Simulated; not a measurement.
The calculation used an electronic-structure code, DFT PBE, scalar-relativistic, plane waves, PAW. All cells share a 420 eV cutoff and Γ-centred k meshes spaced at most about 0.3 Å⁻¹ (about 0.25 or finer for metals, 2π included). Spin is collinear in cells that carry moments; the others ran without spin or lost their moments.

Each guess is relaxed in cell and atoms at zero pressure, on a coarse mesh first where it starts far from rest and then on a converged one. The steps can't lower the symmetry of the start, but it can rise. Energies are static (0 K, no zero-point motion).

Two unrelaxed guesses for Ga3P2N:

A.

```yaml
crystal:
  lattice:
    - [5.45052, 0.00000, 0.00000]
    - [-2.72526, 4.72029, 0.00000]
    - [0.00000, 0.00000, 3.82828]
  atoms:
    - { symbol: Ga, position: [0.50000, 0.50000, 0.45952] }
    - { symbol: Ga, position: [0.50000, 0.00000, 0.45952] }
    - { symbol: Ga, position: [0.00000, 0.50000, 0.45952] }
    - { symbol: P, position: [0.66667, 0.33333, 0.96314] }
    - { symbol: P, position: [0.33333, 0.66667, 0.96314] }
    - { symbol: N, position: [0.00000, 0.00000, 0.88881] }
```

B.

```yaml
crystal:
  lattice:
    - [2.77683, 1.60320, 4.43706]
    - [-2.77683, 1.60320, 4.43706]
    - [0.00000, -3.20640, 4.43706]
  atoms:
    - { symbol: Ga, position: [0.00000, 0.50000, 0.00000] }
    - { symbol: Ga, position: [0.50000, 0.00000, 0.00000] }
    - { symbol: Ga, position: [0.00000, 0.00000, 0.50000] }
    - { symbol: P, position: [0.61888, 0.61888, 0.61888] }
    - { symbol: P, position: [0.38112, 0.38112, 0.38112] }
    - { symbol: N, position: [0.00000, 0.00000, 0.00000] }
```

Problem. Where do they end, and which end is lower?

Solution. B ends lower, by 0.50 eV/atom. A: P6mm at 16.4 Å³/atom → P6/mmm at 19.4 Å³/atom; B: R-3m at 19.8 Å³/atom → R-3m at 15.9 Å³/atom. Counting N or P atoms around Ga (for each partner element, those within 1.25 times its shortest distance or 1.15 times the sum of covalent radii, where it is the nearest in units of that sum or under 1.3), the end of A and the end of B both have Ga 4. The end of B holds P–P pairs (shortest 2.20 Å); in the end of A the shortest P–P distance is 3.52 Å. End of A. Conventional cell: a = 6.177 Å, c = 3.519 Å. Ga has 4 P at 2.50 Å, 4 Ga at 3.09 Å and 2 N at 3.09 Å; around P lie 6 Ga at 2.50 Å; around N lie 6 Ga at 3.09 Å and 2 N at 3.52 Å (long against covalent radii, as for large ions). End of B. Conventional cell: a = 6.297 Å, c = 8.342 Å. Around Ga lie 2 N at 2.29 Å and 2 P at 2.48 Å; P has 1 P at 2.20 Å and 3 Ga at 2.48 Å; N is surrounded by 6 Ga at 2.29 Å.

Ends held by symmetry can be saddle points. Neither end is the lowest form computed: that has P and N ordered on rock salt sites, space group P-3m1 (No. 164) and lies 179 meV/atom below the better end. Even the lowest of the cells shown lies +0.35 eV/atom against the elements. Another magnetic order may lie lower. Some structure types and database cells were kept out of the candidates from the start, so a known form may be missing.
